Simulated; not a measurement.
Structure search: one Sn4Ge3 candidate

Level of theory: DFT PBE, scalar-relativistic, plane waves, PAW. Cutoff 420 eV, Gaussian smearing, Γ-centred meshes. Cell and atoms relax first on a coarse mesh, the cell is then made exact in the group found at 0.06 to 0.08 Å, and last on a converged mesh; the steps can't lower the symmetry of their start. No spin polarisation.

The guess for Sn4Ge3 was proposed by analogy with related compounds (R-3m, No. 166). Its size is a guess.

```yaml
crystal:
  lattice:
    - [2.00000, 1.15470, 11.66667]
    - [-2.00000, 1.15470, 11.66667]
    - [0.00000, -2.30940, 11.66667]
  atoms:
    - { symbol: Sn, position: [0.13410, 0.13410, 0.13410] }
    - { symbol: Sn, position: [0.86590, 0.86590, 0.86590] }
    - { symbol: Sn, position: [0.71010, 0.71010, 0.71010] }
    - { symbol: Sn, position: [0.28990, 0.28990, 0.28990] }
    - { symbol: Ge, position: [0.42940, 0.42940, 0.42940] }
    - { symbol: Ge, position: [0.57060, 0.57060, 0.57060] }
    - { symbol: Ge, position: [0.00000, 0.00000, 0.00000] }
```

The zero of energy is the elements' standard structures at the same level; no fitted shifts are applied. The references include grey tin.

**Question.** Which structure results?

**Answer.** The symmetry stays R-3m (No. 166). The volume per atom grows by 9.1 %, from 23.1 to 25.2 Å³. The shortest distance goes from 2.67 Å (Sn–Ge) to 2.84 Å (Sn–Ge). Conventional cell: a = 4.139 Å, c = 35.660 Å. Around Sn on its first site lie 3 Ge at 2.84 Å and 3 Sn at 3.19 Å; Sn on its second site has 6 Ge at 2.90–2.94 Å; around Ge on a site of symmetry 3m lie 6 Sn at 2.84–2.94 Å; Ge on a site of symmetry -3m is surrounded by 6 Sn at 2.90 Å.

```
Sn Ge
1.0
     2.06963    1.19490   11.88669
    -2.06963    1.19490   11.88669
     0.00000   -2.38980   11.88669
Sn Ge
4 3
Cartesian
  0.0000 0.0000 4.8836
  0.0000 0.0000 30.7765
  0.0000 0.0000 25.4099
  0.0000 0.0000 10.2502
  0.0000 0.0000 15.2359
  0.0000 0.0000 20.4242
  0.0000 0.0000 0.0000
```

**Question.** Give its energy and gap.

**Answer.** The formation energy is +0.14 eV/atom. The gap on the 12×12×12 mesh of the 7-atom cell is 0 eV (a metal).

A positive value: parting into the elements would lower its energy.

The last run used Gaussian smearing of 0.10 eV. A later test with randomly moved atoms came back to the same energy, though modes that don't fit the test's cell weren't probed.

Of two of the runs behind this (PBE cell relaxation; inputs of 7 atoms), the shorter took 21 s of wall time and the longer 3.9 min, on one thread of AMD EPYC 9R45 (Zen 5). Launch command: `dft run input.yaml --threads 1 --pin off --max-ram 2560MiB --backend cpu --events-out ev --progress --plain --runs-dir out`. The hosts were shared, so the times are rough. The program was a development build.
